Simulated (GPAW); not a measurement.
Crystal: AlO.

```
Al O
1.0
     2.76919    0.00000    0.00000
     0.00000    2.76919    0.00000
     0.00000    0.00000    2.76919
Al O
1 1
Cartesian
  1.3846 1.3846 1.3846
  0.0000 0.0000 0.0000
```

The cell was built by a generator and needn't be a form met in nature.

* Program: GPAW 26.7.0
* Task: relaxation of cell and atoms
* Functional: BLYP
* Potentials or basis: PAW data sets generated in the run's folder for this functional
* Cutoff: 800 eV
* Basis: pw
* k mesh: 8 × 8 × 8
* Occupations: fermi-dirac, width 0.05 eV
* Spin: no spin polarisation

At the start: pressure 4.5 GPa; volume 10.62 Å³/atom.

Task: Where does the relaxation end?

Result: Over 3 steps the energy falls by 5.4 meV/atom and the volume is 10.99 Å³/atom (+3.5 %); space group Pm-3m (No. 221, to 0.05 Å).

The path:
```csv
step,energy change (eV),largest force (eV/Å),pressure (GPa),volume (Å³)
1,0.0000,0.0000,4.46,21.24
2,-0.0035,0.0000,3.62,21.37
3,-0.0107,0.0000,0.12,21.98
```

Final structure:
```
Al O
1.0
     2.80102    0.00000    0.00000
     0.00000    2.80102    0.00000
     0.00000    0.00000    2.80102
Al O
1 1
Direct
  0.50000 0.50000 0.50000
  0.00000 0.00000 0.00000
```

Caveat: the real-space grid changes only in steps as the cell moves; an odd number of electrons without spin polarisation forces a metal; a magnetic or distorted state may lie lower.

Timing: the BLYP cell relaxation behind this (2 atoms in its input) took 16 s of wall time on one thread of Arm Neoverse V2. The host was shared with other jobs, which can slow a run.
